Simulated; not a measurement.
## Sr2CaReO6: settings compared

Input:

```yaml
crystal:
  lattice:
    - [0.0, 4.059982, 4.059982]
    - [4.059982, 0.0, 4.059982]
    - [4.059982, 4.059982, 0.0]
  atoms:
    - { symbol: Re, position: [0.0, 0.0, 0.0] }
    - { symbol: O, position: [0.767, 0.233, 0.233] }
    - { symbol: O, position: [0.233, 0.767, 0.233] }
    - { symbol: O, position: [0.233, 0.767, 0.767] }
    - { symbol: O, position: [0.767, 0.233, 0.767] }
    - { symbol: O, position: [0.233, 0.233, 0.767] }
    - { symbol: O, position: [0.767, 0.767, 0.233] }
    - { symbol: Sr, position: [0.25, 0.25, 0.25] }
    - { symbol: Sr, position: [0.75, 0.75, 0.75] }
    - { symbol: Ca, position: [0.5, 0.5, 0.5] }
  symmetry: { tolerance: 0.0003 }
kpoints:
  mp_grid: { grid: [4, 4, 4], shift: [0, 0, 0] }
magnetization:
  spin_polarized: false
scf:
  occupations: { method: fermi_dirac, width: 0.117 }
hamiltonian:
  pseudopotentials: { kind: paw }
  xc: pbe
basis:
  ecutwfc: 420
output:
  forces: true
  stress: true
  eigenvalues: true
```

Run with:

```bash
dft run input.yaml --threads 1 --pin off --max-ram 2560MiB --backend cpu --events-out ev --progress --plain --runs-dir out
```

Origin of the cell: a known structure type with other elements, at an estimated volume, so it need not be a known compound.

Output of this run (shortened):

```
SCF iter   1: F=—  HF=-23187.719600 eV  Δρ=1.08e-3  dr2=1.99e-3  defer=6
SCF iter   2: F=—  HF=-23187.727040 eV  Δρ=6.48e-4  dr2=5.33e-4  defer=6
SCF iter   3: F=—  HF=-23187.727176 eV  Δρ=3.16e-4  dr2=1.52e-4  defer=6
SCF iter   4: F=—  HF=-23187.727245 eV  Δρ=1.81e-4  dr2=6.01e-5  defer=6
SCF iter   5: F=—  HF=-23187.727264 eV  Δρ=4.31e-5  dr2=3.21e-6  defer=6
SCF iter   6: F=—  HF=-23187.727265 eV  Δρ=1.30e-5  dr2=2.27e-7  defer=6
SCF iter   7: F=-23187.727265 eV  HF=-23187.727265 eV  Δρ=3.88e-6  dr2=4.56e-8
SCF 1 converged in 7 iterations: F = -23187.727265 eV  dr2 = 4.56e-8
SCF converged after 7 iterations
Free energy (F): -23187.727265 eV
Harris-Foulkes:  -23187.727265 eV  (|F-HF|=3.38e-8)
Internal energy: -23187.561677 eV  (E = F + TS)
E sigma→0 (E₀):  -23187.644471 eV
Entropy (-TS):   -0.165588 eV (-16.559 meV/atom)
Fermi energy:    11.683117 eV
--- Per-component energies (eV) ---
  E_band       = -443.157430
  E_kinetic    = 2373.188988
  E_local      = -5318.501183  (includes V_loc(G=0)·N_el)
  E_nonlocal   = 800.625006
  E_hartree    = 1788.218274
  E_xc         = -1337.054488
  E_vxc        = -1372.592905  (∫ρ·V_xc dr)
  E_paw        = -15854.102450  (= ΣΔE_a)
  E_vpaw       = -502.338808  (= ΣTr[D̂ρ^β])
  E_aug_tail   = 0.014680  (compensation charges beyond the density's cutoff)
  E_ewald      = -5639.950503
  E_smearing   = -0.165588  (= −TS)
  Σ components = -23187.727265   (vs F -23187.727265, Δ=0.00e0)
--- Forces (eV/Å), atoms counted from 1 ---
  atom   1  Re    -0.000000     0.000000     0.000000
  atom   2  O      0.117042    -0.000000    -0.000000
  atom   3  O      0.000000     0.117042    -0.000000
[… 2 lines left out …]
  atom   6  O      0.000000     0.000000     0.117042
  atom   7  O      0.000000     0.000000    -0.117042
  atom   8  Sr     0.000000    -0.000000    -0.000000
  atom   9  Sr    -0.000000     0.000000    -0.000000
  atom  10  Ca     0.000000    -0.000000     0.000000
  max |Σ_I F_I| component: 6.59e-17 eV/Å
--- Stress (GPa, compression-positive) ---
        8.974174      -0.000000       0.000000
       -0.000000       8.974174      -0.000000
        0.000000       0.000000       8.974174
  P = ⅓ Tr σ = 8.9742 GPa (89.742 kbar)
```

The same input was run again with these changes:

1. `hamiltonian.xc` pbe → r2scan; `accuracy` default → high
2. `basis.ecutrho_ratio` default → 6; `hamiltonian.hubbard` default → { sites: [{ species: Re, l: d, u_eff: 6.0 }], double_counting: amf }
3. `basis.ecutrho_ratio` default → 8; `kpoints.mp_grid.shift` [0, 0, 0] → [0.5, 0.5, 0.5]; `scf.convergence.dr2_threshold` default → 1.0e-09
4. `kpoints.mp_grid.grid` [4, 4, 4] → [6, 6, 6]

```json
{"run": "base", "end": "converged", "SCF iterations": "7", "P (GPa)": "8.97", "max force component (eV/Å)": "0.117", "moment (μB)": "–", "ΔE(σ→0) (meV/atom)": "0"}
{"run": "1", "end": "converged", "SCF iterations": "10", "P (GPa)": "5.19", "max force component (eV/Å)": "0.213", "moment (μB)": "–", "ΔE(σ→0) (meV/atom)": "–"}
{"run": "2", "end": "converged", "SCF iterations": "10", "P (GPa)": "9.09", "max force component (eV/Å)": "0.135", "moment (μB)": "–", "ΔE(σ→0) (meV/atom)": "–"}
{"run": "3", "end": "converged", "SCF iterations": "9", "P (GPa)": "8.96", "max force component (eV/Å)": "0.115", "moment (μB)": "–", "ΔE(σ→0) (meV/atom)": "0.05"}
{"run": "4", "end": "converged", "SCF iterations": "7", "P (GPa)": "8.96", "max force component (eV/Å)": "0.113", "moment (μB)": "–", "ΔE(σ→0) (meV/atom)": "0.01"}
```

Energies are compared only where functional, datasets, charge and starting cell are the same.

Caveats of the base run: no moments, though an odd count or open d shells may carry them; no spin-orbit coupling, though heavy elements are present; the k mesh is coarse if the cell is a metal.

Run 1: the cutoff lies below the datasets' advice.
Run 3: the k mesh keeps only part of the crystal's symmetry.

Time of the base run: 3.4 s on 1 thread of Arm Neoverse V2, on a shared host, peak memory 0.39 GiB, from the program's own first density.
